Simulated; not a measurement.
This is a one-shot G0W0 calculation with the program on ScAlN2 as one 4-atom ordering (P3m1) on the wurtzite lattice; the level of theory is G0W0@HSE06 with 270 empty bands, a screening cutoff of 180 eV and a 6×6×4 mesh. The cell was relaxed beforehand with r2SCAN.

Input (YAML):
```yaml
crystal:
  lattice:
    - [3.3222976093, 0.0, 0.0]
    - [-1.6611488047, 2.8771941286, 0.0]
    - [0.0, 0.0, 5.1666431187]
  atoms:
    - { symbol: Al, position: [0.3333333333, 0.6666666667, -0.0010057902] }
    - { symbol: Sc, position: [0.6666666667, 0.3333333333, 0.4856997081] }
    - { symbol: "N", position: [0.3333333333, 0.6666666667, 0.3620601104] }
    - { symbol: "N", position: [0.6666666667, 0.3333333333, 0.9032459717] }
kpoints:
  mp_grid: { grid: [6, 6, 4] }
hamiltonian:
  xc: hse06
scf:
  occupations: { method: fixed }
gw:
  n_empty_bands: 270
  ecut_chi: 180
  qp_bands: [v2, c2]
  qp_kpoints: band_edges
  screening: { model: contour_deformation }
```

It took 30 s on 1 × NVIDIA H100 80GB HBM3 with 2 threads of AMD EPYC 7R13 Processor (Zen 3), on a shared host, load about 1.8 per core; peak host memory 2.1 GiB.

Main lines of the log:
```
Pseudopotential: Al, paw, valence charge 3, recommended cutoff 420 eV (normal)
Pseudopotential: Sc, paw, valence charge 11, recommended cutoff 420 eV (normal)
Pseudopotential: N, paw, valence charge 5, recommended cutoff 420 eV (normal)
Functional definition: HSE06
Crystal: 4 atoms, lattice volume = 49.387 Å³
Basis set: ecut = 420 eV, 965 PW (Γ)
Bands: 16, of which v1, the nominal top of the filled ones, is band 12 counted from 1 (11 counted from 0)
Symmetry: 6 space group operations
Space group: P3m1 (ITA 156)
k-points: 24 of 144 (time reversal used)
[warm-up without exact exchange]
SCF 1 stopped early in 3 iterations: F = -3446.983012 eV  dr2 = 2.03e-4
[exact exchange on]
Exchange kernel: α = 0.2500, screened, ω = 0.2079 Å⁻¹, Wigner–Seitz truncation, v(0) = 1044.9915 eV·Å³, q-mesh 6×6×4
SCF 2 stopped early in 7 iterations: F = -3447.651155 eV  dr2 = 1.64e-6
hybrid outer 1: dexx = +1.803e-2 eV, tail = 3.07e-5 eV
SCF 3 converged in 3 iterations: F = -3447.651033 eV  dr2 = 6.47e-8
hybrid outer 2: dexx = +1.018e-6 eV, tail = 1.49e-7 eV, Δε = 1.64e-3 eV
hybrid SCF converged: 2 outer / 10 inner (+3 warm-up)
Free energy (F): -3447.651033 eV
Fermi energy:    7.033470 eV
--- Band table (eV; the first three rows and the last of 24) ---
  k-point 0: bands = […, 2.7998, 5.4090, 5.4090, 6.4297, 6.4297, 6.6927, 11.5066, 13.7750]
  k-point 1: bands = […, 2.9516, 5.3773, 5.3773, 6.0823, 6.4379, 6.4379, 12.2197, 13.9594]
  k-point 2: bands = […, 3.1588, 5.3461, 5.3461, 5.4929, 6.4455, 6.4455, 13.2097, 14.1558]
  k-point 23: bands = […, 2.2844, 3.1510, 4.6609, 5.6379, 6.1877, 7.0335, 11.5408, 13.1402]
--- G₀W₀: contour deformation, 6 samples at zero and on the imaginary axis and 2 off it, 144 q-points, 270 empty bands' worth ---
    ik  band        ε_KS         Σx   Σc(E_QP)       V_xc       Z   E_QP_lin       E_QP  E_QP is
     0    11      6.4297   -20.8145     2.6626   -17.8327  0.7855     6.1095     6.1105  root
     0    12      6.6927   -21.1242     2.6899   -18.2548  0.7795     6.5129     6.5132  root
     0    13     11.5066    -8.4549    -3.7835   -12.5050  0.8275    11.7737    11.7732  root
     0    14     13.7750    -9.8952    -6.1435   -16.7361  0.7796    14.4789    14.4724  root
     2    11      6.4455   -20.7557     2.6341   -17.8181  0.7852     6.1412     6.1420  root
     2    12      6.4455   -20.7557     2.6341   -17.8181  0.7852     6.1412     6.1420  root
     2    13     13.2097    -9.0888    -3.9863   -13.4148  0.8152    13.5503    13.5494  root
     2    14     14.1558   -10.3665    -6.3138   -17.3945  0.7712    14.8774    14.8700  root
     3    11      6.2678   -20.8150     2.6840   -17.8387  0.7835     5.9746     5.9754  root
     3    12      6.7250   -21.1484     2.7032   -18.2588  0.7799     6.5383     6.5387  root
     3    13     12.8309    -9.0425    -4.0919   -13.4613  0.8149    13.1587    13.1579  root
     3    14     13.1547    -9.2000    -5.4107   -15.1848  0.7965    13.7325    13.7288  root
     4    11      6.3684   -20.9157     2.6781   -17.9685  0.7830     6.0985     6.0993  root
     4    12      6.4877   -20.8792     2.7266   -17.9319  0.7804     6.2665     6.2670  root
     4    13     13.0818    -8.7474    -4.4804   -13.6147  0.8110    13.4700    13.4687  root
     4    14     13.5663    -9.8239    -5.2647   -15.6406  0.7905    14.1217    14.1183  root
     7    11      6.3098   -21.2664     2.7089   -18.4173  0.7773     6.1696     6.1698  root
     7    12      6.6891   -20.9402     2.7304   -17.9886  0.7810     6.4673     6.4678  root
     7    13     12.1880    -8.5972    -4.9190   -13.9956  0.8084    12.6695    12.6674  root
     7    14     13.8374    -8.1721    -4.3685   -12.8620  0.8099    14.1599    14.1589  root
     8    11      6.5041   -21.3883     2.7266   -18.4955  0.7792     6.3376     6.3379  root
     8    12      6.5815   -20.8685     2.7244   -17.9254  0.7809     6.3623     6.3627  root
     8    13     12.4253    -8.5307    -4.8928   -13.8875  0.8084    12.8912    12.8892  root
     8    14     13.6949    -8.5469    -4.6403   -13.5537  0.8022    14.0628    14.0614  root
     9    11      6.5430   -20.8496     2.7507   -17.8742  0.7813     6.3177     6.3182  root
     9    12      6.5639   -21.4104     2.7368   -18.5001  0.7799     6.3902     6.3904  root
     9    13     12.4195    -8.3781    -4.7700   -13.5478  0.8086    12.8207    12.8192  root
     9    14     13.5091    -7.9973    -4.8399   -13.2587  0.8076    13.9324    13.9306  root
    10    11      6.3996   -21.3065     2.7323   -18.4157  0.7785     6.2409     6.2412  root
    10    12      6.6466   -20.9911     2.7214   -18.0668  0.7807     6.4434     6.4438  root
    10    13     12.0583    -8.0104    -4.7129   -13.1141  0.8133    12.4505    12.4491  root
    10    14     13.8617    -8.4220    -4.7804   -13.6207  0.8040    14.2818    14.2800  root
    11    11      6.4706   -21.3545     2.6904   -18.5466  0.7777     6.3529     6.3531  root
    11    12      6.7035   -20.8106     2.7744   -17.7775  0.7824     6.4442     6.4448  root
    11    13     12.0386    -8.0882    -4.7852   -13.2617  0.8108    12.4283    12.4269  root
    11    14     13.3021    -8.5069    -4.4648   -13.3785  0.8116    13.7103    13.7088  root
  […]
```

The rows of the band table are 0: (0, 0, 0) = Γ, 1: (0, 0, 1/4), 2: (0, 0, -1/2), 23: (1/3, 1/3, -1/2).

The points are ik 0 = (0, 0, 0) (Γ), ik 2 = (0, 0, -1/2), ik 3 = (0, 1/6, 0), ik 4 = (0, 1/6, 1/4), ik 7 = (0, 1/3, 0), ik 8 = (0, 1/3, 1/4), ik 9 = (0, 1/3, -1/2), ik 10 = (0, 1/3, -1/4), ik 11 = (0, -1/2, 0), ik 12 = (0, -1/2, 1/4), ik 13 = (0, -1/2, -1/2), ik 14 = (1/6, 1/6, 0); band 12 is the last filled one.

The quasiparticle gap on this mesh is 4.87 eV (k = (1/3, 1/3, -1/2) to Γ), against 4.47 eV from HSE06: +0.40 eV. Renormalisation factors Z lie between 0.77 and 0.83. G0W0 here is at a finite number of bands, screening cutoff and k mesh, not at the basis limit.

These are computed values for a spin-unpolarised cell that may be hypothetical; none is a measurement.
